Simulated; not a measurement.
A trial structure of Pr₃MgH₂ was built thus: random cell by space group and Wyckoff sites (P4mm, No. 99). Lengths were set from tabulated atomic sizes, so they are only a guess.

```
CELL_PARAMETERS angstrom
5.72207 0.00000 0.00000
0.00000 5.72207 0.00000
0.00000 0.00000 3.60093
ATOMIC_POSITIONS crystal
Pr 0.00000 0.00000 0.46708
Pr 0.50000 0.00000 0.62789
Pr 0.00000 0.50000 0.62789
Mg 0.50000 0.50000 0.75955
H 0.50000 0.50000 0.23223
H 0.00000 0.00000 0.93514
```

These are results of DFT PBE, scalar-relativistic, plane waves, PAW, and for the lanthanide a 4f-in-core norm-conserving potential, in the program, not measurements. Cutoff 660 eV, Gaussian smearing, Γ-centred meshes. Cell and atoms relax first on a coarse mesh, the cell is then made exact in the group found at 0.06 to 0.08 Å, and last on a converged mesh; the steps can't lower the symmetry of their start. No spin polarisation.

A guess keeps its type if space group and coordination stay and the shape of the cell changes little (axis ratios within about 15 %, angles within 6°); the volume may change.

**Question.** Does it keep its structure type, or change into something else?

**Answer.** It doesn't keep its type. The symmetry goes from P4mm (No. 99) to P4/mmm (No. 123). The volume per atom grows by 10.8 %, from 19.7 to 21.8 Å³. The shortest distance goes from 1.69 Å (Pr–H) to 2.48 Å (Mg–H and Pr–H). Counting neighbours within 15 % of an atom's shortest distance, the start has H 2, Mg 2, Pr 2/8 and the end H 6, Mg 2, Pr 2/4. In detail, at the end Pr on a site of symmetry 4/mmm is surrounded by 2 H at 2.48 Å, 8 Pr at 3.57 Å and 4 Mg at 3.63 Å; Mg is surrounded by 2 H at 2.48 Å and 12 Pr at 3.57–3.63 Å; around H on its first site lie 2 Mg at 2.48 Å and 4 Pr at 2.57 Å; 2 more sites not described.

```cif
data_structure
_symmetry_space_group_name_H-M 'P4/mmm'
_symmetry_Int_Tables_number 123
_cell_length_a 5.1323
_cell_length_b 5.1323
_cell_length_c 4.9616
_cell_angle_alpha 90.000
_cell_angle_beta 90.000
_cell_angle_gamma 90.000
_cell_volume 130.69
loop_
_atom_site_label
_atom_site_type_symbol
_atom_site_symmetry_multiplicity
_atom_site_Wyckoff_symbol
_atom_site_fract_x
_atom_site_fract_y
_atom_site_fract_z
_atom_site_occupancy
Pr1 Pr 1 a 0.00000 0.00000 0.00000 1
Pr2 Pr 2 e 0.50000 0.00000 0.50000 1
Mg1 Mg 1 c 0.50000 0.50000 0.00000 1
H1 H 1 d 0.50000 0.50000 0.50000 1
H2 H 1 b 0.00000 0.00000 0.50000 1
```

The last run used a 6×6×6 mesh for its 6-atom cell and Gaussian smearing of 0.10 eV. A later test with randomly moved atoms came back to the same energy, though modes that don't fit the test's cell weren't probed.

The lanthanide is trivalent by construction, without f bands, f moments or other valences.

In counts of neighbours, a slash parts the counts of unlike sites.

Run times: of two of the runs behind this (PBE cell relaxation; inputs of 6 atoms), the shorter took 64 s of wall time and the longer 76 s, on one thread of Arm Neoverse V2. Launch command: `dft run input.yaml --threads 1 --pin off --max-ram 2816MiB --backend cpu --events-out ev --progress --plain --runs-dir out`. The hosts were shared, and the program was a development build.
